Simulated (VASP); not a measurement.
BaCu:

```
Ba Cu
1.0
     0.00000    2.98757    2.98757
     2.98757    0.00000    2.98757
     2.98757    2.98757    0.00000
Ba Cu
1 1
Direct
  0.00000 0.00000 0.00000
  0.50000 0.50000 0.50000
```

The cell was built by a generator and needn't be a form met in nature.

Base run:

- Program: VASP 6.6.1
- Functional: revPBE
- Potentials or basis: VASP PAW PBE potentials, release 64 (Ba_sv, Cu)
- Cutoff: 520 eV
- k mesh: 8 × 8 × 8
- Occupations: fermi-dirac, width 0.05 eV
- Spin: no spin polarisation

Its results: pressure 13.3 GPa.

Q: The run is repeated on the same cell with these changes: functional from revPBE to AM05. What comes out?

A: Pressure 9.5 GPa.

AM05 binds more tightly than revPBE, so the same cell stands under less pressure.

Caveats: the PAW data sets were made with another functional, which shifts forces and pressure a little.

Wall times with 2 atoms in the input: revPBE band structure, 75 s; AM05 band structure, 90 s. They ran on one MPI rank of Intel Xeon Platinum 8488C (Sapphire Rapids). This isn't a like-for-like benchmark. The hosts were shared with other jobs, which can slow a run.
